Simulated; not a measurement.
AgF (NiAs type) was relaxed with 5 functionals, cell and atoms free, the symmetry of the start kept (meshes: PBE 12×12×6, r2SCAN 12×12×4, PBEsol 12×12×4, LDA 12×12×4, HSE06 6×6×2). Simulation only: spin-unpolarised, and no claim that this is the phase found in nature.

The PBE result:
```cif
data_structure
_symmetry_space_group_name_H-M 'P6_3/mmc'
_symmetry_Int_Tables_number 194
_cell_length_a 3.4739
_cell_length_b 3.4739
_cell_length_c 6.0980
_cell_angle_alpha 90.000
_cell_angle_beta 90.000
_cell_angle_gamma 120.000
_cell_volume 63.73
loop_
_atom_site_label
_atom_site_type_symbol
_atom_site_symmetry_multiplicity
_atom_site_Wyckoff_symbol
_atom_site_fract_x
_atom_site_fract_y
_atom_site_fract_z
_atom_site_occupancy
Ag1 Ag 2 a 0.00000 0.00000 0.00000 1
F1 F 2 c 0.33333 0.66667 0.25000 1
```

The symmetry is P6_3/mmc (No. 194, hexagonal); conventional cell a = 3.474 Å, c = 6.098 Å, 15.93 Å³ an atom. Around Ag lie 6 F at 2.52 Å; around F lie 6 Ag at 2.52 Å.

Question: Order the functionals by the relaxed volume, smallest first.
A. HSE06
B. PBEsol
C. LDA
D. r2SCAN
E. PBE

Answer: C (12.83 Å³/atom), B (13.72 Å³/atom), D (14.35 Å³/atom), A (15.66 Å³/atom), E (15.93 Å³/atom).

Question: How does the cell change with PBEsol?

Answer: a = 3.039 Å, c = 6.861 Å; the volume differs by -13.9 % from PBE's. Ag is surrounded by 6 F at 2.45 Å; F is surrounded by 6 Ag at 2.45 Å.

Question: How does the cell change with r2SCAN?

Answer: a = 3.161 Å, c = 6.632 Å; the volume differs by -9.9 % from PBE's. Ag has 6 F at 2.47 Å; F has 6 Ag at 2.47 Å.

Question: Held at the r2SCAN cell, what mean stress do LDA and PBE find, and does its sign point to their own minimum?

Answer: Yes. LDA -6.63 GPa, and its relaxed volume is -10.6 % from r2SCAN's; PBE +4.40 GPa, and its relaxed volume is +11.0 % from r2SCAN's. Compression counts positive, so a positive stress asks for a larger cell.

The cell is metallic with PBE, PBEsol, LDA, and these meshes limit the relaxed cells of a metal. A gap that a hybrid shows on its coarser mesh alone may close between the points.

The runs are scalar-relativistic, without spin-orbit coupling.

The meshes of the hybrids are coarse, so their gaps aren't converged to the digits shown.

Wall time of the runs with 4 atoms in the input: LDA single point, 6.7 s; PBE band structure, 9.3 s; PBEsol relaxation, 70 s; LDA relaxation, 75 s; PBE relaxation, 1.8 min; r2SCAN relaxation, 2 min; HSE06 relaxation, 6.3 min. They ran on 2 threads of Intel Xeon at 2.5 GHz (Skylake/Cascade Lake). Launch command: `dft run input.yaml --threads 2 --pin off --max-ram 2211MiB --backend cpu --events-out ev --progress --plain --runs-dir out`. Each time covers all that its run computed. The hosts were shared, and the program was a development build.
